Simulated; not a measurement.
What a trial cell of ZrCu relaxes into

All numbers below come from DFT PBE, scalar-relativistic, plane waves, PAW. Cutoff 420 eV, Γ-centred k mesh, Gaussian smearing, no spin polarisation in the final step.

The start puts ZrCu on the sites of a reported TbCu cell (P4/mmm, No. 123), with Zr in place of Tb, at a guessed volume.

```xyz
2
Lattice="3.2783 0.0000 0.0000 0.0000 3.2783 0.0000 0.0000 0.0000 3.3172" Properties=species:S:1:pos:R:3 pbc="T T T"
Zr    1.6392    1.6392    1.6586
Cu    0.0000    0.0000    0.0000
```

Cell and atoms relax at zero pressure; the relaxation can't lower the symmetry of the start.

The zero of energy is the elements' standard structures at the same level; no fitted shifts are applied.

**Question.** What does it relax into?

**Answer.** It ends in Pm-3m (No. 221). The result has the caesium chloride structure. Conventional cell: a = 3.271 Å. Zr has 8 Cu at 2.83 Å and 6 Zr at 3.27 Å; Cu has 8 Zr at 2.83 Å and 6 Cu at 3.27 Å.

Space group Pm-3m (No. 221). a = 3.271 Å, b = 3.271 Å, c = 3.271 Å, α = 90.00°, β = 90.00°, γ = 90.00°
| atom | site | symmetry | x | y | z |
| --- | --- | --- | --- | --- | --- |
| Zr | 1b | m-3m | 0.5000 | 0.5000 | 0.5000 |
| Cu | 1a | m-3m | 0.0000 | 0.0000 | 0.0000 |

**Question.** What are its volume, energy, density and gap?

**Answer.** The volume per atom is 17.50 Å³. The density is 7.34 g/cm³, the energy over the elements is -0.12 eV/atom and the gap on the 16×16×16 mesh is 0 eV (a metal).

The final run used a 16×16×16 mesh on its 2-atom cell and 0.10 eV smearing. For metals, differences of a few meV/atom aren't resolved. Symmetry constrained the relaxation, so the result can be a saddle point. The steps took roughly 3 core-minutes in all.